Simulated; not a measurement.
## Property card for TiClF3

Theory: DFT PBE, scalar-relativistic, plane waves, PAW.

Settings: cutoff 420 eV, Γ-centred mesh 12×12×6 on the computed 5-atom cell, Gaussian smearing of 0.10 eV; collinear spin from starting moments 0.7 -0.9 0.0 0.0 0.0 μB.

The structure is relaxed at this level of theory with its symmetry kept, and needn't be the ground state of this composition.

```
CELL_PARAMETERS angstrom
3.41474 0.00000 0.00000
-1.70737 2.95725 0.00000
0.00000 0.00000 8.36835
ATOMIC_POSITIONS crystal
Ti 0.33333 0.66667 0.00000
Cl 0.00000 0.00000 0.50000
F 0.66667 0.33333 0.14246
F 0.66667 0.33333 0.85754
F 0.00000 0.00000 0.00000
```

Problem. Formation energy from the elements' standard states (uncorrected)?

Solution. -2.048 eV/atom.

Problem. Kohn–Sham band gap?

Solution. none (metal).

Problem. Density of states at the Fermi level?

Solution. 2.4 states/eV per cell.

Problem. Orbital (Löwdin) character within 0.5 eV of the Fermi level?

Solution. Cl 3p 59 %, Ti 3d 37 %.

Problem. Bader charge by site (e)?

Solution. Ti (1 in the cell) 2.17, Cl (1 in the cell) -0.12, F (2 in the cell) -0.69, F (1 in the cell) -0.66.

Problem. Total moment?

Solution. 0.00 μB per cell.

Problem. Moment by site (μB)?

Solution. Ti1 0.63, Cl2 -0.83.

The cell holds layers, chains or molecules and no dispersion correction was added, so their binding is poorly described.

Only this magnetic start was tried.

Another cell of TiClF3 relaxed alike, in Pm-3m, lies 286 meV/atom lower, so this cell isn't the stable form at this level.

The cell was found from a structure generator's guess, not taken from experiment. Löwdin shares on free-atom orbitals overweight diffuse shells.

Timing: 3 of the runs behind this (inputs of 5 atoms) took 58 s to 9.9 min of wall time each, on one thread of Arm Neoverse N1. Launch command: `dft run input.yaml --threads 1 --pin off --max-ram 2560MiB --backend cpu --events-out ev --progress --plain --runs-dir out`. The hosts were shared with other jobs. The program was a development build.
